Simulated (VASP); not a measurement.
# GaAs in VASP: work function with LDA

Aim: the work function of GaAs with LDA.

Everything below comes from runs of VASP 6.6.1. Logs are shortened: lines on timing, memory, paths and dates and some standing lists are left out, and cuts for length are marked.

## 1. Starting point

The cell holds a slab with vacuum, 12 atoms: a = 3.967 Å, b = 5.611 Å, c = 30.394 Å, α = 90.00°, β = 90.00°, γ = 90.00°.

The cell was built by a generator and needn't be a form met in nature.

## 2. Work function, LDA

Input file INCAR:

```
SYSTEM = GaAs
  PREC = Accurate
  ENCUT = 520
  EDIFF = 1E-6
  ISMEAR = 0
  SIGMA = 0.05
  LREAL = .FALSE.
  LASPH = .TRUE.
  NELM = 100
  ALGO = Normal
  ISIF = 2
  LWAVE = .FALSE.
  LCHARG = .TRUE.
  LDIPOL = .TRUE.
  IDIPOL = 3
  DIPOL = 0.5 0.5 0.500
  GGA = CA
  LELF = .TRUE.
  LVHAR = .TRUE.
  LVACPOTAV = .TRUE.
```

Input file KPOINTS:

```
Automatic mesh
0
G
  8 6 1
  0 0 0
```

Input file POSCAR:

```
GaAs                                    
1.0
    3.9672366900      0.0000000000      0.0000000000
    0.0000000000      5.6105200000      0.0000000000
    0.0000000000      0.0000000000     30.3944291800
  Ga              As            
     6     6
Direct
     0.0000000000000000    0.0562689195506247    0.3515217663296999
     0.5000000000000000    0.4789875634855887    0.3988249476146724
     0.0000000000000000    0.9835302364713540    0.4686269407105566
     0.5000000000000000    0.4835302364713538    0.5313730592894437
     0.0000000000000000    0.9789875634855887    0.6011750523853274
     0.5000000000000000    0.5562689195506249    0.6484782336703000
     0.5000000000000000    0.2652465149515018    0.3285084112117051
     0.0000000000000000    0.7304069778273623    0.4028233274822685
     0.5000000000000000    0.2355597877135687    0.4659231236069584
     0.0000000000000000    0.7355597877135689    0.5340768763930417
     0.5000000000000000    0.2304069778273623    0.5971766725177315
     0.0000000000000000    0.7652465149515018    0.6714915887882950
```

Potentials or basis: VASP PAW LDA potentials, release 64 (Ga_d, As).

Run with:

```
$ cat potpaw_LDA.64/Ga_d/POTCAR potpaw_LDA.64/As/POTCAR > POTCAR
$ mpirun -np 1 vasp_std > vasp.out
```

OUTCAR:

```text
SYSTEM = GaAs
   PREC = Accurate
   ENCUT = 520
   EDIFF = 1E-6
   ISMEAR = 0
   LREAL = .FALSE.
   LASPH = .TRUE.
   NELM = 100
   ISIF = 2
   GGA = CA

 ion  position               nearest neighbor table
   1  0.000  0.056  0.352-   8 2.40   7 2.41   7 2.41
   2  0.500  0.479  0.399-   8 2.44   8 2.44   7 2.45   9 2.45
   3  0.000  0.984  0.469-  10 2.43   9 2.44   9 2.44   8 2.45
   4  0.500  0.484  0.531-   9 2.43  10 2.44  10 2.44  11 2.45
   5  0.000  0.979  0.601-  11 2.44  11 2.44  12 2.45  10 2.45
   6  0.500  0.556  0.648-  11 2.40  12 2.41  12 2.41
   7  0.500  0.265  0.329-   1 2.41   1 2.41   2 2.45
   8  0.000  0.730  0.403-   1 2.40   2 2.44   2 2.44   3 2.45
   9  0.500  0.236  0.466-   4 2.43   3 2.44   3 2.44   2 2.45
  10  0.000  0.736  0.534-   3 2.43   4 2.44   4 2.44   5 2.45
  11  0.500  0.230  0.597-   6 2.40   5 2.44   5 2.44   4 2.45
  12  0.000  0.765  0.671-   6 2.41   6 2.41   5 2.45

  LATTYP: Found a simple orthorhombic cell.
 ALAT       =     3.9672366900
 B/A-ratio  =     1.4142135795
 C/A-ratio  =     7.6613601746

  Lattice vectors:

 A1 = (   3.9672366900,   0.0000000000,   0.0000000000)
 A2 = (   0.0000000000,   5.6105200000,   0.0000000000)
 A3 = (   0.0000000000,   0.0000000000,  30.3944291800)

Analysis of symmetry for initial positions (statically):
=====================================================================
 Subroutine PRICEL returns:
 Original cell was already a primitive cell.

 Routine SETGRP: Setting up the symmetry group for a
 simple orthorhombic supercell.

 Subroutine GETGRP returns: Found  4 space group operations
 (whereof  2 operations were pure point group operations)
 out of a pool of  8 trial point group operations.

The static configuration has the point symmetry C_1h.
 The point group associated with its full space group is C_2v.

Analysis of symmetry for dynamics (positions and initial velocities):
=====================================================================
 Subroutine PRICEL returns:
 Original cell was already a primitive cell.

 Routine SETGRP: Setting up the symmetry group for a
 simple orthorhombic supercell.

 Subroutine GETGRP returns: Found  4 space group operations
 (whereof  2 operations were pure point group operations)
 out of a pool of  8 trial point group operations.

The dynamic configuration has the point symmetry C_1h.
 The point group associated with its full space group is C_2v.

 Subroutine INISYM returns: Found  4 space group operations
 (whereof  2 operations are pure point group operations),
 and found     1 'primitive' translations

----------------------------------------------------------------------------------------

                                     Primitive cell

  volume of cell :     676.5271

  direct lattice vectors                    reciprocal lattice vectors
     3.967236690  0.000000000  0.000000000     0.252064618  0.000000000  0.000000000
     0.000000000  5.610520000  0.000000000     0.000000000  0.178236598  0.000000000
     0.000000000  0.000000000 30.394429180     0.000000000  0.000000000  0.032900766

  length of vectors
     3.967236690  5.610520000 30.394429180     0.252064618  0.178236598  0.032900766

  position of ions in fractional coordinates (direct lattice)
     0.000000000  0.056268920  0.351521766
     0.500000000  0.478987563  0.398824948
     0.000000000  0.983530236  0.468626941
     0.500000000  0.483530236  0.531373059
     0.000000000  0.978987563  0.601175052
     0.500000000  0.556268920  0.648478234
     0.500000000  0.265246515  0.328508411
     0.000000000  0.730406978  0.402823327
     0.500000000  0.235559788  0.465923124
     0.000000000  0.735559788  0.534076876
     0.500000000  0.230406978  0.597176673
     0.000000000  0.765246515  0.671491589

  ion indices of the primitive-cell ions
   primitive index   ion index
                 1           1
                 2           2
                 3           3
                 4           4
                 5           5
                 6           6
                 7           7
                 8           8
                 9           9
                10          10
                11          11
                12          12

----------------------------------------------------------------------------------------

 KPOINTS: Automatic mesh

Automatic generation of k-mesh.
 Grid dimensions read from file:
 generate k-points for:    8    6    1

 Generating k-lattice:

  Cartesian coordinates                     Fractional coordinates (reciprocal lattice)
     0.031508077  0.000000000  0.000000000     0.125000000  0.000000000  0.000000000
     0.000000000  0.029706100  0.000000000     0.000000000  0.166666667  0.000000000
     0.000000000  0.000000000  0.032900766     0.000000000  0.000000000  1.000000000

  Length of vectors
     0.031508077  0.029706100  0.032900766

  Shift w.r.t. Gamma in fractional coordinates (k-lattice)
     0.000000000  0.000000000  0.000000000

 Subroutine IBZKPT returns following result:
 ===========================================

 Found     20 irreducible k-points:

 Following reciprocal coordinates:
            Coordinates               Weight
  0.000000  0.000000  0.000000      1.000000
  0.125000  0.000000  0.000000      2.000000
  0.250000  0.000000  0.000000      2.000000
  0.375000  0.000000  0.000000      2.000000
  0.500000  0.000000  0.000000      1.000000
  0.000000  0.166667  0.000000      2.000000
[... 12 lines left out ...]
  0.375000  0.500000  0.000000      2.000000
  0.500000  0.500000  0.000000      1.000000
   k-points           NKPTS =     20   k-points in BZ     NKDIM =     20   number of bands    NBANDS=     64
   number of dos      NEDOS =    301   number of ions     NIONS =     12
   total plane-waves  NPLWV = 302400
   dimension x,y,z NGX =    30 NGY =   42 NGZ =  240
   dimension x,y,z NGXF=    60 NGYF=   84 NGZF=  480
   ions per type =               6   6
   NGX,Y,Z   is equivalent  to a cutoff of  12.57, 12.45, 13.13 a.u.
   NGXF,Y,Z  is equivalent  to a cutoff of  25.14, 24.89, 26.25 a.u.
 SYSTEM =  GaAs
   PREC   = accura    normal or accurate (medium, high low for compatibility)
   ISTART =      0    job   : 0-new  1-cont  2-samecut
   ICHARG =      2    charge: 1-file 2-atom 10-const
   ISPIN  =      1    spin polarized calculation?
   LNONCOLLINEAR =      F non collinear calculations
   LSORBIT =      F    spin-orbit coupling
   LASPH  =      T    aspherical Exc in radial PAW
   ENCUT  =  520.0 eV  38.22 Ry    6.18 a.u.   7.38 10.43 56.51*2*pi/ulx,y,z
   NELM   =    100;   NELMIN=  2; NELMDL= -5     # of ELM steps
   EDIFF  = 0.1E-05   stopping-criterion for ELM
   LREAL  =      F    real-space projection
   EDIFFG = 0.1E-04   stopping-criterion for IOM
   NSW    =      0    number of steps for IOM
   IBRION =     -1    ionic relax: 0-MD 1-quasi-New 2-CG
   NFREE  =      0    steps in history (QN), initial steepest desc. (CG)
   ISIF   =      2    stress and relaxation
   ISYM   =      2    0-nonsym 1-usesym 2-fastsym
   POTIM  = 0.5000    time-step for ionic-motion
   TEBEG  =    0.0;   TEEND  =   0.0 temperature during run
   PSTRESS=    0.0 pullay stress
   NELECT =     108.0000    total number of electrons
   NUPDOWN=      -1.0000    fix difference up-down
   EMIN   =  10.00;   EMAX   =-10.00  energy-range for DOS
   EFERMI =   0.00;   METHOD = LEGACY
   ISMEAR =     0;   SIGMA  =   0.05  broadening in eV -4-tet -1-fermi 0-gaus
   EFERMI_NEDOS =   21; number of points for ismear=-14 and -15
   IALGO  =     38    algorithm
   IMIX   =      4    mixing-type and parameters
     AMIX     =   0.40;   BMIX     =  1.00
     AMIX_MAG =   1.60;   BMIX_MAG =  1.00
  volume/ion in A,a.u.               =      56.38       380.45
  Fermi-wavevector in a.u.,A,eV,Ry     =   0.888085  1.678237 10.730837  0.788694
  Thomas-Fermi vector in A             =   2.009468
   LORBIT       =      0    0 simple, 1 ext, 2 COOP (PROOUT), +10 PAW based schemes
   GGA     = CA    functional components
   LHFCALC =     F    Hartree Fock is set to
   AEXX    =    0.0000 exact exchange contribution
   IVDW    =     0    specifies the selected vdW correction
   LEPSILON=     F    determine dielectric tensor
   LRPA    =     F    only Hartree local field effects (RPA)
 non-spin polarized calculation
 Gauss-broadening in eV      SIGMA  =   0.05
  energy-cutoff  :      520.00
  volume of cell :      676.53
 maximum number of plane-waves:     18279
 NGX is ok and might be reduce to    30
   NGX = 15   NGY = 21   NGZ =113

 dipolmoment           0.000000      0.000000      0.000000 electrons x Angstroem

 number of electron     107.9999969 magnetization

 dipolmoment           0.000000      0.000000     -0.000000 electrons x Angstroem

 Free energy of the ion-electron system (eV)
  ---------------------------------------------------
  ext. energy  EPLUGINS =         0.00000000
  ---------------------------------------------------
  free energy    TOTEN  =       -55.60965333 eV

  energy without entropy =      -55.60965333  energy(sigma->0) =      -55.60965333

 E-fermi :  -1.3215     XC(G=0):  -4.4357

 val. band max:       -1.5291072305   @ k =   0.0000   0.0000   0.0000
 cond. band min:      -0.7486633443   @ k =   0.5000   0.0000   0.0000
 fundamental gap:      0.7804438862
 Fermi energy:        -1.3215224955

 k-point     1 :       0.0000    0.0000    0.0000
  band No.  band energies     occupation
      1     -16.6527      2.00000
      2     -16.6523      2.00000
      3     -16.5789      2.00000
      4     -16.5737      2.00000
      5     -16.5466      2.00000
      6     -16.5390      2.00000
[... 56 lines left out ...]
     63       2.1899      0.00000
     64       2.2528      0.00000

 k-point     2 :       0.1250    0.0000    0.0000
  band No.  band energies     occupation
      1     -16.6507      2.00000
      2     -16.6503      2.00000
      3     -16.5774      2.00000
      4     -16.5733      2.00000
      5     -16.5456      2.00000
      6     -16.5381      2.00000
[... 56 lines left out ...]
     63       2.0023      0.00000
     64       2.2556      0.00000

 k-point     3 :       0.2500    0.0000    0.0000
  band No.  band energies     occupation
      1     -16.6471      2.00000
      2     -16.6466      2.00000
      3     -16.5738      2.00000
      4     -16.5719      2.00000
      5     -16.5468      2.00000
      6     -16.5381      2.00000
[... 1128 lines left out ...]
     63       3.0331      0.00000
     64       3.0331      0.00000

 k-point    20 :       0.5000    0.5000    0.0000
  band No.  band energies     occupation
      1     -16.6334      2.00000
      2     -16.6334      2.00000
      3     -16.5656      2.00000
      4     -16.5656      2.00000
      5     -16.5570      2.00000
      6     -16.5570      2.00000
[... 56 lines left out ...]
     63       2.6942      0.00000
     64       2.6942      0.00000

------------------------ aborting loop because EDIFF is reached ----------------------------------------

  FORCE on cell =-STRESS in cart. coord.  units (eV):
  Direction    XX          YY          ZZ          XY          YZ          ZX
  --------------------------------------------------------------------------------------
  -------------------------------------------------------------------------------------
  Total       -2.5699383     -1.3144486     -0.3044066      0.0000000      0.0000000      0.0000000
  in kB       -6.0862258     -3.1129271     -0.7209072      0.0000000      0.0000000      0.0000000
  external PRESSURE =      -3.3066867 kB  Pullay stress =       0.0000000 kB

 VOLUME and BASIS-vectors are now :
 -----------------------------------------------------------------------------
  energy-cutoff  :      520.00
  volume of cell :      676.53
      direct lattice vectors                 reciprocal lattice vectors
     3.967236690  0.000000000  0.000000000     0.252064618  0.000000000  0.000000000
     0.000000000  5.610520000  0.000000000     0.000000000  0.178236598  0.000000000
     0.000000000  0.000000000 30.394429180     0.000000000  0.000000000  0.032900766

 POSITION                                       TOTAL-FORCE (eV/Angst)
 -----------------------------------------------------------------------------------
      0.00000      0.31570     10.68430         0.000000      0.000614      0.010603
      1.98362      2.68737     12.12206         0.000000      0.008748     -0.002108
      0.00000      5.51812     14.24365         0.000000      0.001936      0.000651
      1.98362      2.71286     16.15078         0.000000      0.001936     -0.000651
      0.00000      5.49263     18.27237         0.000000      0.008748      0.002108
      1.98362      3.12096     19.71013         0.000000      0.000614     -0.010603
      1.98362      1.48817      9.98483         0.000000     -0.009387      0.016807
      0.00000      4.09796     12.24359         0.000000      0.000392      0.002548
      1.98362      1.32161     14.16147         0.000000     -0.002304      0.012990
      0.00000      4.12687     16.23296         0.000000     -0.002304     -0.012990
      1.98362      1.29270     18.15084         0.000000      0.000392     -0.002548
      0.00000      4.29343     20.40960         0.000000     -0.009387     -0.016807
 -----------------------------------------------------------------------------------
    total drift:                                0.000000      0.002732     -0.000002

  FREE ENERGIE OF THE ION-ELECTRON SYSTEM (eV)
  ---------------------------------------------------
  free  energy   TOTEN  =       -55.6096533296 eV

  energy  without entropy=      -55.6096533296  energy(sigma->0) =      -55.60965333

 vacuum level on the upper side and lower side of the slab         3.554         3.554
```

Wall time 19 min (1 thread of Intel Xeon 6975P-C (Granite Rapids), shared host); peak memory 0.89 GiB.

What came out:

| Property | Result |
| --- | --- |
| Free energy | -55.6097 eV |
| Largest force | 0.019 eV/Å |
| Band gap on the k mesh | 0.78 eV, indirect (least direct gap 1.01 eV) |
| Ionisation potential of the upper face | 5.08 eV |

Forces on the atoms (eV/Å):
```
Ga   0.000  0.001  0.011
Ga   0.000  0.009 -0.002
Ga   0.000  0.002  0.001
Ga   0.000  0.002 -0.001
Ga   0.000  0.009  0.002
Ga   0.000  0.001 -0.011
As   0.000 -0.009  0.017
As   0.000  0.000  0.003
As   0.000 -0.002  0.013
As   0.000 -0.002 -0.013
As   0.000  0.000 -0.003
As   0.000 -0.009 -0.017
```

Levels at points of the mesh, in eV from the valence-band top:
```csv
k point,band 52,band 53,band 54,band 55,band 56,band 57
"(0.00, 0.00, 0.00)",-0.45,-0.25,0.00,1.01,1.43,1.59
"(0.50, 0.00, 0.00)",-1.82,-1.12,-1.12,0.78,0.78,1.74
"(0.00, 0.50, 0.00)",-1.05,-0.92,-0.92,1.04,1.04,1.75
"(0.50, 0.50, 0.00)",-1.38,-0.96,-0.96,1.16,1.16,2.64
```
